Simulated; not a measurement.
# CaHCl: a short molecular-dynamics run

A trajectory of CaHCl, a randomly packed cell with 6 atoms that was not relaxed first: 40 steps of 0.5 fs at constant energy, with velocities drawn for 300 K.

Program: an electronic-structure code. Level of theory: DFT PBE, plane waves, PAW, scalar-relativistic, no spin polarisation. These are calculated values, not measurements.

**1. The system as given**

The cell holds 6 atoms (Ca2Cl2H2): a = 4.955 Å, b = 4.881 Å, c = 4.692 Å, α = 89.85°, β = 96.48°, γ = 97.19°.

Structure file:

```
CELL_PARAMETERS angstrom
4.91734 -0.43544 -0.42535
-0.16778 4.87459 0.18555
-0.14341 -0.17100 4.68663
ATOMIC_POSITIONS crystal
Ca 0.97089 0.58557 0.58885
Ca 0.54872 0.03262 0.81017
H 0.47370 0.52474 0.80259
H 0.72993 0.57661 0.02102
Cl 0.09411 0.11352 0.13991
Cl 0.38918 0.55363 0.19755
```

**2. Dynamics**

input.yaml

```yaml
crystal:
  lattice:
    - [4.91734, -0.435441, -0.425354]
    - [-0.167776, 4.874592, 0.185553]
    - [-0.143415, -0.170999, 4.686628]
  atoms:
    - { symbol: Ca, position: [0.970888, 0.585569, 0.588846] }
    - { symbol: Ca, position: [0.54872, 0.032622, 0.810169] }
    - { symbol: H, position: [0.473703, 0.524743, 0.802593] }
    - { symbol: H, position: [0.729926, 0.576612, 0.021021] }
    - { symbol: Cl, position: [0.094113, 0.113517, 0.139912] }
    - { symbol: Cl, position: [0.389183, 0.553635, 0.197554] }
  symmetry: { detect: false }
kpoints:
  mp_grid: { grid: [3, 3, 3] }
magnetization:
  spin_polarized: false
scf:
  occupations: { method: cold, width: 0.15 }
hamiltonian:
  pseudopotentials: { kind: paw }
  xc: pbe
basis:
  ecutwfc: 420
md:
  timestep: 0.5
  n_steps: 40
  ensemble: nve
  temperature: 300.0
  initial_velocities: maxwell_boltzmann
  seed: 486632
```

Run with:

```
$ dft run input.yaml --threads 2 --pin off --max-ram 2560MiB --backend cpu --events-out ev --progress --plain --runs-dir out
```

Log:

```text
Warning: RAYON_NUM_THREADS=2 ignored (pool sized by the plan → 2); use --threads N
Engine: dft, aarch64-unknown-linux-gnu
Pseudopotentials: kind: paw
Pseudopotential: Ca, paw, valence charge 10, recommended cutoff 420 eV (normal), Ca.paw
Pseudopotential: H, paw, valence charge 1, recommended cutoff 420 eV (normal), H.paw
Pseudopotential: Cl, paw, valence charge 7, recommended cutoff 420 eV (normal), Cl.paw
Functional definition: PBE
  parameter kappa = 0.804
  parameter beta = 0.06672455060314922
  exchange = pbe_x(kappa = kappa, mu = beta*pi^2/3)
  correlation = pbe_c(beta = beta)
Crystal: 6 atoms, lattice volume = 111.854 Å³
Basis set: ecut = 420 eV, 2179 PW (Γ), exchange–correlation on 72×72×64 points (8 copies of the dense FFT grid, shifted against one another)
Bands: 24, of which v1, the nominal top of the filled ones, is band 18 counted from 1 (17 counted from 0)
Symmetry: 1 space group operations
k-points: 14 of 27 (time reversal used)
Non-local potential: Ca, projectors of the file, l = 0: 3, l = 1: 2, l = 2: 2
Non-local potential: H, projectors of the file, l = 0: 2, l = 1: 1
Non-local potential: Cl, projectors of the file, l = 0: 2, l = 1: 2, l = 2: 2
PAW form: soft (Blöchl's): semilocal exchange-correlation on the pseudo side does not see the compensation charge
PAW one-centre angular grid: Ca, 110 points (default); XC on 64 Gauss nodes
PAW one-centre angular grid: H, 110 points (default); XC on 64 Gauss nodes
PAW one-centre angular grid: Cl, 110 points (default); XC on 64 Gauss nodes
Initial density: superposition of atomic densities (neutral atoms: chi_scale 0, normalization atom), corrected by the library's trained network
Initial wavefunctions: pseudopotential atomic-orbital guess
Functional: x = pbe(κ = 0.804, μ = 0.2195149727645171), c = pbe(β = 0.06672455060314922)
SCF iter   1: F=—  HF=-5826.155972 eV  |F-HF|=—  |Δ(HF+E_count)|=         —  Δρ=4.42e-3  dr2=2.57e-2  ethr=1.77e-3  ⟨swp⟩=7.6  Hψ=1837  notcnv=0
preconditioner: auto → Kerker (q_TF=auto, 2.259 Å⁻¹)  [metal: Δε(μ)=0.051 eV  Ē_g=5.902 eV  σ=0.150 eV  W_gap=0.21  n_scr=22 (ndim 8)  ℏωp=14.0 eV  f_vac=0.000  D(μ)=3.03/eV (n_scr^D=20)]
SCF iter   2: F=—  HF=-5826.154530 eV  |F-HF|=—  |Δ(HF+E_count)|=   1.44e-3  S|Δr|=    0.00e0  Δρ=2.60e-3  dr2=1.11e-2  ethr=7.13e-5  ⟨swp⟩=1.2  Hψ=451  notcnv=0
SCF iter   3: F=—  HF=-5826.154433 eV  |F-HF|=—  |Δ(HF+E_count)|=   9.65e-5  S|Δr|=    0.00e0  Δρ=7.49e-4  dr2=1.21e-3  ethr=3.09e-5  ⟨swp⟩=2.1  Hψ=442  notcnv=0
SCF iter   4: F=—  HF=-5826.154456 eV  |F-HF|=—  |Δ(HF+E_count)|=   2.25e-5  S|Δr|=    0.00e0  Δρ=3.29e-4  dr2=2.46e-4  ethr=3.37e-6  ⟨swp⟩=2.9  Hψ=495  notcnv=0
SCF iter   5: F=—  HF=-5826.154472 eV  |F-HF|=—  |Δ(HF+E_count)|=   1.59e-5  S|Δr|=    0.00e0  Δρ=1.10e-4  dr2=3.61e-5  ethr=6.83e-7  ⟨swp⟩=3.0  Hψ=554  notcnv=0
SCF iter   6: F=—  HF=-5826.154459 eV  |F-HF|=—  |Δ(HF+E_count)|=   1.30e-5  S|Δr|=    0.00e0  Δρ=4.28e-5  dr2=4.76e-6  ethr=1.00e-7  ⟨swp⟩=2.1  Hψ=414  notcnv=0
SCF iter   7: F=—  HF=-5826.154461 eV  |F-HF|=—  |Δ(HF+E_count)|=   1.86e-6  S|Δr|=    0.00e0  Δρ=1.72e-5  dr2=8.15e-7  ethr=1.32e-8  ⟨swp⟩=2.0  Hψ=425  notcnv=0
SCF iter   8: F=—  HF=-5826.154461 eV  |F-HF|=—  |Δ(HF+E_count)|=   1.64e-7  S|Δr|=    0.00e0  Δρ=5.73e-6  dr2=9.87e-8  ethr=2.26e-9  ⟨swp⟩=2.0  Hψ=423  notcnv=0
SCF iter   9: F=—  HF=-5826.154461 eV  |F-HF|=—  |Δ(HF+E_count)|=   1.33e-8  S|Δr|=    0.00e0  Δρ=1.89e-6  dr2=8.05e-9  ethr=2.74e-10  ⟨swp⟩=2.1  Hψ=433  notcnv=0
SCF iter  10: F=-5826.154461 eV  HF=-5826.154461 eV  |F-HF|=1.08e-10  |Δ(HF+E_count)|=   1.23e-9  S|Δr|=    0.00e0  Δρ=6.81e-7  dr2=8.64e-10  ethr=1.67e-11  ⟨swp⟩=4.0  Hψ=1126  notcnv=0
SCF 1 converged in 10 iterations: F = -5826.154461 eV  dr2 = 8.64e-10
md step     0: t =     0.00 fs  T =   300.0 K  F+E_penalty+E_count = -5826.15446071 eV  E_kin = 0.193890 eV  conserved = -5825.96057071 eV  (10 SCF iters)
[... 12 lines left out ...]
md step     1: t =     0.50 fs  T =   309.4 K  F+E_penalty+E_count = -5826.16054829 eV  E_kin = 0.199956 eV  conserved = -5825.96059269 eV  (7 SCF iters)
[... 10 lines left out ...]
md step     2: t =     1.00 fs  T =   347.1 K  F+E_penalty+E_count = -5826.18500247 eV  E_kin = 0.224349 eV  conserved = -5825.96065316 eV  (7 SCF iters)
[... 1 line left out ...]
md step     3: t =     1.50 fs  T =   411.8 K  F+E_penalty+E_count = -5826.22688629 eV  E_kin = 0.266137 eV  conserved = -5825.96074893 eV  (7 SCF iters)
md step     4: t =     2.00 fs  T =   501.1 K  F+E_penalty+E_count = -5826.28471453 eV  E_kin = 0.323839 eV  conserved = -5825.96087535 eV  (7 SCF iters)
md step     5: t =     2.50 fs  T =   611.9 K  F+E_penalty+E_count = -5826.35652434 eV  E_kin = 0.395498 eV  conserved = -5825.96102651 eV  (4 SCF iters)
md step     6: t =     3.00 fs  T =   740.8 K  F+E_penalty+E_count = -5826.43996243 eV  E_kin = 0.478767 eV  conserved = -5825.96119578 eV  (3 SCF iters)
md step     7: t =     3.50 fs  T =   883.5 K  F+E_penalty+E_count = -5826.53238189 eV  E_kin = 0.571004 eV  conserved = -5825.96137745 eV  (3 SCF iters)
md step     8: t =     4.00 fs  T =  1035.7 K  F+E_penalty+E_count = -5826.63094156 eV  E_kin = 0.669376 eV  conserved = -5825.96156550 eV  (4 SCF iters)
md step     9: t =     4.50 fs  T =  1192.9 K  F+E_penalty+E_count = -5826.73270430 eV  E_kin = 0.770950 eV  conserved = -5825.96175382 eV  (4 SCF iters)
md step    10: t =     5.00 fs  T =  1350.4 K  F+E_penalty+E_count = -5826.83472861 eV  E_kin = 0.872790 eV  conserved = -5825.96193811 eV  (7 SCF iters)
md step    11: t =     5.50 fs  T =  1504.0 K  F+E_penalty+E_count = -5826.93414797 eV  E_kin = 0.972034 eV  conserved = -5825.96211446 eV  (4 SCF iters)
md step    12: t =     6.00 fs  T =  1649.3 K  F+E_penalty+E_count = -5827.02823308 eV  E_kin = 1.065953 eV  conserved = -5825.96227993 eV  (4 SCF iters)
md step    13: t =     6.50 fs  T =  1782.5 K  F+E_penalty+E_count = -5827.11444201 eV  E_kin = 1.152010 eV  conserved = -5825.96243198 eV  (4 SCF iters)
md step    14: t =     7.00 fs  T =  1899.9 K  F+E_penalty+E_count = -5827.19047461 eV  E_kin = 1.227908 eV  conserved = -5825.96256616 eV  (4 SCF iters)
md step    15: t =     7.50 fs  T =  1998.6 K  F+E_penalty+E_count = -5827.25434554 eV  E_kin = 1.291669 eV  conserved = -5825.96267652 eV  (3 SCF iters)
md step    16: t =     8.00 fs  T =  2076.0 K  F+E_penalty+E_count = -5827.30447081 eV  E_kin = 1.341714 eV  conserved = -5825.96275702 eV  (4 SCF iters)
md step    17: t =     8.50 fs  T =  2130.5 K  F+E_penalty+E_count = -5827.33973604 eV  E_kin = 1.376930 eV  conserved = -5825.96280638 eV  (4 SCF iters)
md step    18: t =     9.00 fs  T =  2161.0 K  F+E_penalty+E_count = -5827.35951479 eV  E_kin = 1.396687 eV  conserved = -5825.96282825 eV  (4 SCF iters)
md step    19: t =     9.50 fs  T =  2167.5 K  F+E_penalty+E_count = -5827.36364955 eV  E_kin = 1.400825 eV  conserved = -5825.96282455 eV  (4 SCF iters)
md step    20: t =    10.00 fs  T =  2150.2 K  F+E_penalty+E_count = -5827.35244079 eV  E_kin = 1.389648 eV  conserved = -5825.96279267 eV  (8 SCF iters)
md step    21: t =    10.50 fs  T =  2110.4 K  F+E_penalty+E_count = -5827.32667464 eV  E_kin = 1.363947 eV  conserved = -5825.96272759 eV  (5 SCF iters)
md step    22: t =    11.00 fs  T =  2050.2 K  F+E_penalty+E_count = -5827.28769486 eV  E_kin = 1.325073 eV  conserved = -5825.96262204 eV  (4 SCF iters)
md step    23: t =    11.50 fs  T =  1972.8 K  F+E_penalty+E_count = -5827.23751321 eV  E_kin = 1.275047 eV  conserved = -5825.96246609 eV  (4 SCF iters)
md step    24: t =    12.00 fs  T =  1882.5 K  F+E_penalty+E_count = -5827.17894257 eV  E_kin = 1.216692 eV  conserved = -5825.96225055 eV  (4 SCF iters)
md step    25: t =    12.50 fs  T =  1785.2 K  F+E_penalty+E_count = -5827.11571979 eV  E_kin = 1.153749 eV  conserved = -5825.96197084 eV  (4 SCF iters)
md step    26: t =    13.00 fs  T =  1688.0 K  F+E_penalty+E_count = -5827.05255921 eV  E_kin = 1.090928 eV  conserved = -5825.96163106 eV  (4 SCF iters)
md step    27: t =    13.50 fs  T =  1599.6 K  F+E_penalty+E_count = -5826.99505890 eV  E_kin = 1.033809 eV  conserved = -5825.96124952 eV  (4 SCF iters)
md step    28: t =    14.00 fs  T =  1529.5 K  F+E_penalty+E_count = -5826.94938665 eV  E_kin = 0.988525 eV  conserved = -5825.96086210 eV  (4 SCF iters)
md step    29: t =    14.50 fs  T =  1487.2 K  F+E_penalty+E_count = -5826.92171762 eV  E_kin = 0.961199 eV  conserved = -5825.96051847 eV  (4 SCF iters)
md step    30: t =    15.00 fs  T =  1481.1 K  F+E_penalty+E_count = -5826.91747575 eV  E_kin = 0.957204 eV  conserved = -5825.96027191 eV  (8 SCF iters)
md step    31: t =    15.50 fs  T =  1516.9 K  F+E_penalty+E_count = -5826.94052293 eV  E_kin = 0.980357 eV  conserved = -5825.96016629 eV  (4 SCF iters)
md step    32: t =    16.00 fs  T =  1597.2 K  F+E_penalty+E_count = -5826.99249877 eV  E_kin = 1.032276 eV  conserved = -5825.96022295 eV  (3 SCF iters)
md step    33: t =    16.50 fs  T =  1720.7 K  F+E_penalty+E_count = -5827.07250062 eV  E_kin = 1.112067 eV  conserved = -5825.96043382 eV  (4 SCF iters)
md step    34: t =    17.00 fs  T =  1882.2 K  F+E_penalty+E_count = -5827.17720206 eV  E_kin = 1.216438 eV  conserved = -5825.96076420 eV  (4 SCF iters)
md step    35: t =    17.50 fs  T =  2073.7 K  F+E_penalty+E_count = -5827.30137207 eV  E_kin = 1.340208 eV  conserved = -5825.96116382 eV  (4 SCF iters)
md step    36: t =    18.00 fs  T =  2285.4 K  F+E_penalty+E_count = -5827.43863752 eV  E_kin = 1.477057 eV  conserved = -5825.96158051 eV  (4 SCF iters)
md step    37: t =    18.50 fs  T =  2507.1 K  F+E_penalty+E_count = -5827.58228458 eV  E_kin = 1.620314 eV  conserved = -5825.96197101 eV  (3 SCF iters)
md step    38: t =    19.00 fs  T =  2728.8 K  F+E_penalty+E_count = -5827.72592996 eV  E_kin = 1.763623 eV  conserved = -5825.96230732 eV  (4 SCF iters)
md step    39: t =    19.50 fs  T =  2942.0 K  F+E_penalty+E_count = -5827.86398506 eV  E_kin = 1.901411 eV  conserved = -5825.96257452 eV  (4 SCF iters)
[... 11 lines left out ...]
md step    40: t =    20.00 fs  T =  3139.6 K  F+E_penalty+E_count = -5827.99192073 eV  E_kin = 2.029156 eV  conserved = -5825.96276519 eV  (8 SCF iters)
SCF converged after 8 iterations
Stability not checked: this state was not tested for a lower state beside it, because cold or Methfessel-Paxton smearing, or corrected tetrahedra, fill the levels in a way that the test cannot read (fill_not_monotonic; see scf.lower_state_search)
Free energy (F): -5827.991921 eV
Harris-Foulkes:  -5827.991921 eV  (|F-HF|=1.86e-10)
Internal energy: -5828.003318 eV  (E = F + TS)
E sigma→0 (E₀):  -5827.995720 eV
Entropy (-TS):   0.011397 eV (1.899 meV/atom)
Fermi energy:    6.413414 eV
Step filling:    the computed levels leave a gap of 0.1227 eV = 0.8 smearing widths at the electron count; against every level under it full and every level over it empty, smearing changes F+E_penalty+E_count by +5.901 meV and its σ→0 estimate by +2.102 meV
--- Per-component energies (eV) ---
  E_band       = -331.613635
  E_kinetic    = 908.892990
  E_local      = -1986.825633  (includes V_loc(G=0)·N_el)
  E_nonlocal   = 187.215556
  E_hartree    = 647.523728
  E_xc         = -508.795192
  E_vxc        = -612.465584  (∫ρ·V_xc dr)
  E_paw        = -3035.828753  (= ΣΔE_a)
  E_vpaw       = -123.476098  (= ΣTr[D̂ρ^β])
  E_aug_tail   = -0.002114  (compensation charges beyond the density's cutoff)
  E_ewald      = -2040.183900
  E_smearing   = 0.011397  (= −TS)
  E_closure    = -0.000000  (closes the sum)
  Σ components = -5827.991921   (vs F -5827.991921, Δ=0.00e0)
--- Forces (eV/Å), atoms counted from 1 ---
  atom   1  Ca     0.49843697    -0.19347907    -2.17728862
  atom   2  Ca    -0.36300013    -0.58541838     1.18053766
  atom   3  H      0.12876870    -0.57003514     1.06355809
  atom   4  H     -0.93359522    -0.08200272     0.37456068
  atom   5  Cl    -1.12502714    -0.44341018     0.22463547
  atom   6  Cl     1.79441453     1.87433875    -0.66598517
  max |Σ_I F_I| component: 1.81e-5 eV/Å
--- MD trajectory: 40 steps, t = 0.0 → 20.0 fs ---
  final state: T = 3139.6 K   F+E_penalty+E_count = -5827.99192073 eV   E_kin = 2.029156 eV
  conserved energy: peak-to-peak 2.662e-3 eV (4.437e-4 eV/atom) over 20.0 fs
```

Wall time 81 s (2 threads of Arm Neoverse N1, shared host); peak memory 0.34 GiB.

**3. Frames and traces**

One step in 2; energies are changes from step 0; msd is the mean square displacement from the start, the centre of mass held:

```csv
time (fs),T (K),potential energy change (meV/atom),total energy change (meV/atom),msd H (Å²),msd Cl (Å²),msd Ca (Å²)
0.0,300,0.0,0.00,0.000,0.000,0.000
1.0,347,-5.1,-0.01,0.001,0.000,0.000
2.0,501,-21.7,-0.05,0.004,0.000,0.000
3.0,741,-47.6,-0.10,0.012,0.000,0.000
4.0,1036,-79.4,-0.17,0.027,0.000,0.000
5.0,1350,-113.4,-0.23,0.054,0.001,0.000
6.0,1649,-145.6,-0.28,0.097,0.001,0.001
7.0,1900,-172.7,-0.33,0.158,0.002,0.001
8.0,2076,-191.7,-0.36,0.238,0.002,0.001
9.0,2161,-200.8,-0.38,0.335,0.003,0.001
10.0,2150,-199.7,-0.37,0.447,0.004,0.002
11.0,2050,-188.9,-0.34,0.566,0.006,0.002
12.0,1883,-170.7,-0.28,0.684,0.007,0.003
13.0,1688,-149.7,-0.18,0.791,0.009,0.004
14.0,1530,-132.5,-0.05,0.876,0.012,0.004
15.0,1481,-127.2,0.05,0.928,0.014,0.005
16.0,1597,-139.7,0.06,0.942,0.017,0.007
17.0,1882,-170.5,-0.03,0.918,0.021,0.008
18.0,2285,-214.0,-0.17,0.860,0.025,0.010
19.0,2729,-261.9,-0.29,0.778,0.029,0.012
20.0,3140,-306.2,-0.37,0.683,0.034,0.014
```

time (fs), T (K) and a bar:
```
      0.0        300 
      1.0        347 
      1.5        412 #
      2.5        612 ###
      3.5        883 ######
      4.5       1193 #########
      5.0       1350 ###########
      6.0       1649 ##############
      7.0       1900 #################
      8.0       2076 ###################
      8.5       2130 ###################
      9.5       2167 ####################
     10.5       2110 ###################
     11.5       1973 ##################
     12.0       1883 #################
     13.0       1688 ###############
     14.0       1530 #############
     15.0       1481 ############
     15.5       1517 #############
     16.5       1721 ###############
     17.5       2074 ###################
     18.5       2507 #######################
     19.0       2729 ##########################
     20.0       3140 ##############################
```

**4. Snapshots as a file**

Extended XYZ, with forces in eV/Å:

```xyz
6
Lattice="4.917 -0.435 -0.425 -0.168 4.875 0.186 -0.143 -0.171 4.687" Properties=species:S:1:pos:R:3:forces:R:3 pbc="T T T" time_fs=2.5 T=612 dE=-0.2021
Ca    4.589    2.323    2.447    0.244   -0.276   -0.605
Ca    2.582   -0.221    3.572   -0.123   -0.182    1.305
H     2.103    2.260    3.557   -0.060   -0.068   -1.464
H     3.511    2.497   -0.074    1.448    0.033   -1.167
Cl    0.425    0.491    0.634   -2.345   -2.692   -0.465
Cl    1.788    2.503    0.875    0.836    3.185    2.397
6
Lattice="4.917 -0.435 -0.425 -0.168 4.875 0.186 -0.143 -0.171 4.687" Properties=species:S:1:pos:R:3:forces:R:3 pbc="T T T" time_fs=5.0 T=1350 dE=-0.6803
Ca    4.586    2.316    2.438    0.296   -0.224   -0.675
Ca    2.587   -0.224    3.576   -0.145   -0.261    1.363
H     2.076    2.302    3.372   -0.169   -0.052   -0.717
H     3.618    2.507   -0.112    1.138   -0.027   -1.064
Cl    0.423    0.490    0.631   -2.243   -2.529   -0.458
Cl    1.785    2.515    0.890    1.122    3.094    1.550
6
Lattice="4.917 -0.435 -0.425 -0.168 4.875 0.186 -0.143 -0.171 4.687" Properties=species:S:1:pos:R:3:forces:R:3 pbc="T T T" time_fs=7.5 T=1999 dE=-1.0999
Ca    4.584    2.307    2.427    0.376   -0.179   -0.858
Ca    2.591   -0.228    3.582   -0.149   -0.355    1.386
H     2.040    2.340    3.144   -0.142   -0.090    0.281
H     3.792    2.515   -0.214    0.564   -0.073   -0.852
Cl    0.417    0.483    0.627   -2.088   -2.276   -0.375
Cl    1.784    2.533    0.908    1.438    2.974    0.418
6
Lattice="4.917 -0.435 -0.425 -0.168 4.875 0.186 -0.143 -0.171 4.687" Properties=species:S:1:pos:R:3:forces:R:3 pbc="T T T" time_fs=10.0 T=2150 dE=-1.1980
Ca    4.583    2.299    2.415    0.540   -0.157   -1.379
Ca    2.596   -0.232    3.591   -0.140   -0.417    1.338
H     1.996    2.373    2.934    0.034   -0.174    1.238
H     3.999    2.519   -0.365   -0.194   -0.077   -0.241
Cl    0.408    0.474    0.622   -1.929   -1.965   -0.244
Cl    1.786    2.556    0.927    1.689    2.790   -0.713
6
Lattice="4.917 -0.435 -0.425 -0.168 4.875 0.186 -0.143 -0.171 4.687" Properties=species:S:1:pos:R:3:forces:R:3 pbc="T T T" time_fs=12.5 T=1785 dE=-0.9613
Ca    4.583    2.290    2.401    0.793   -0.183   -2.537
Ca    2.600   -0.236    3.601   -0.150   -0.439    1.255
H     1.954    2.395    2.796    0.236   -0.285    1.859
H     4.194    2.519   -0.526   -0.928   -0.016    1.040
Cl    0.395    0.460    0.616   -1.768   -1.619   -0.116
Cl    1.790    2.584    0.945    1.818    2.541   -1.502
6
Lattice="4.917 -0.435 -0.425 -0.168 4.875 0.186 -0.143 -0.171 4.687" Properties=species:S:1:pos:R:3:forces:R:3 pbc="T T T" time_fs=15.0 T=1481 dE=-0.7630
Ca    4.583    2.281    2.384    0.900   -0.235   -3.710
Ca    2.604   -0.242    3.613   -0.203   -0.463    1.194
H     1.926    2.400    2.766    0.359   -0.389    2.054
H     4.336    2.518   -0.626   -1.311    0.059    2.253
Cl    0.379    0.444    0.611   -1.590   -1.252   -0.016
Cl    1.797    2.616    0.960    1.845    2.279   -1.776
6
Lattice="4.917 -0.435 -0.425 -0.168 4.875 0.186 -0.143 -0.171 4.687" Properties=species:S:1:pos:R:3:forces:R:3 pbc="T T T" time_fs=17.5 T=2074 dE=-1.1469
Ca    4.585    2.272    2.361    0.710   -0.236   -3.399
Ca    2.608   -0.247    3.628   -0.287   -0.530    1.173
H     1.919    2.382    2.858    0.326   -0.489    1.830
H     4.401    2.519   -0.599   -1.210    0.040    1.808
Cl    0.361    0.426    0.606   -1.376   -0.854    0.101
Cl    1.808    2.652    0.973    1.837    2.068   -1.512
6
Lattice="4.917 -0.435 -0.425 -0.168 4.875 0.186 -0.143 -0.171 4.687" Properties=species:S:1:pos:R:3:forces:R:3 pbc="T T T" time_fs=20.0 T=3140 dE=-1.8375
Ca    4.588    2.262    2.332    0.498   -0.193   -2.177
Ca    2.611   -0.254    3.643   -0.363   -0.585    1.181
H     1.930    2.335    3.057    0.129   -0.570    1.064
H     4.395    2.523   -0.469   -0.934   -0.082    0.375
Cl    0.340    0.407    0.600   -1.125   -0.443    0.225
Cl    1.821    2.691    0.982    1.794    1.874   -0.666
```

**5. What came out**

| quantity | value |
| --- | --- |
| length | 40 steps of 0.5 fs |
| temperature, first and last step | 300 and 3140 K |
| temperature, second half | mean 2006 K, from 1481 to 3140 K |
| potential energy, second half | -184 meV/atom from the start |
| largest change of the total energy | 0.38 meV/atom |
| mean square displacement, second half | H 0.781, Cl 0.016, Ca 0.006 Å² |

What this shows: The temperature starts at 300 K and averages 2006 K in the second half, where it ranges from 1481 to 3140 K; the start was no minimum (force components up to 3.3 eV/Å), and the potential energy that it sheds (184 meV/atom) turns into motion. The total energy strays from its start by at most 0.38 meV/atom, 0.2 % of the mean kinetic energy, so a step of 0.5 fs is short enough over this time. Over the second half H atoms stand 0.9 Å (root mean square) from where they began, and the farthest move is 1.0 Å. Settings off the usual here: crystal.symmetry. 20 fs on 6 atoms is far too short and small for converged averages. The nuclei move classically, without zero-point motion, which matters most for hydrogen. The k-mesh is coarse for this cell.
